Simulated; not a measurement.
## Trial structures of Bi2Se3

Bi2Se3 was placed in 6 structures, borrowed from other compounds or built from prototypes, and relaxed with PBEsol and then r2SCAN+rVV10, symmetry kept. Energies are static, from a final single point; gaps are the least over its mesh and special points. The cells were built from prototypes, so some may not be known phases; spin polarisation is off.

| start | ends in | volume (Å³/atom) | energy, r2SCAN+rVV10 (meV/atom) | gap, r2SCAN+rVV10 (eV) | shaken (PBEsol) |
| --- | --- | --- | --- | --- | --- |
| La2O3 type (No. 164) | P-3m1 | 29.57 | 4 | 0.74 | returns (10 atoms) |
| tetradymite | R-3m | 28.97 | 0 | 0.59 | returns (10 atoms) |
| Sc2Se3 type (No. 15) | C2/c | 30.65 | 69 | 0.62 | not tested |
| V2O3 type (No. 15) | R-3c | 30.95 | 76 | 0.90 | not tested |
| K2P3 type (No. 69) | Fmmm | 26.29 | 329 | metal | not tested |
| K2Ga3 type (No. 139) | I4/mmm | 30.28 | 721 | metal | not tested |

Energies count from the lowest cell; the last column tells what a randomly displaced small cell does when relaxed without symmetry, which tests only the distortions that fit it.

The two lowest cells, from tetradymite and La2O3 type (No. 164), differ by 4 meV an atom, too little for a functional to decide. Other structures, not tried here, could lie lower.

The cells in order of energy (the first three):
- tetradymite: R-3m, 28.97 Å³ an atom. Around Bi lie 6 Se at 2.85–3.07 Å; around Se lie 3 Bi at 2.85 Å; around Se lie 6 Bi at 3.07 Å.
- La2O3 type (No. 164): P-3m1, 29.57 Å³ an atom. Around Bi lie 6 Se at 2.85–3.07 Å; around Se lie 3 Bi at 2.85 Å; around Se lie 6 Bi at 3.07 Å.
- Sc2Se3 type (No. 15): C2/c, 30.65 Å³ an atom. Around Bi lie 6 Se at 2.92–2.94 Å; around Bi lie 6 Se at 2.80–3.10 Å; around Se lie 4 Bi at 2.80–3.10 Å; around Se lie 4 Bi at 2.92–2.93 Å.

The lowest symmetric cell:
```
CELL_PARAMETERS angstrom
2.07058 1.19545 9.75462
-2.07058 1.19545 9.75462
0.00000 -2.39090 9.75462
ATOMIC_POSITIONS crystal
Bi 0.39937 0.39937 0.39937
Bi 0.60063 0.60063 0.60063
Se 0.21408 0.21408 0.21408
Se 0.78592 0.78592 0.78592
Se 0.00000 0.00000 0.00000
```

Spin-orbit coupling is left out; in compounds of Pb, Bi, Tl or Hg it can lower a gap by up to about 1 eV, split its edges or invert the bands.

Wall time of the runs with 5 to 10 atoms in the input: r2SCAN+rVV10 single point (6 runs), 27 s to 1.7 min each on 2 to 4 threads; PBEsol relaxation (8 runs), 22 s to 7.5 min each on 2 to 4 threads, plus one NVIDIA H100 GPU for one of the runs; r2SCAN+rVV10 relaxation (6 runs), 78 s to 6.3 min each on 2 to 4 threads. They ran on 2 to 4 threads of various AMD EPYC and Arm Neoverse processors, plus one NVIDIA H100 GPU for one of the runs. Launch command of the longest: `dft run input.yaml --threads 2 --pin off --max-ram 2211MiB --backend cpu --events-out ev --progress --plain --runs-dir out`. The times give a sense of scale, and aren't a controlled comparison. The hosts were shared, and the program was a development build.
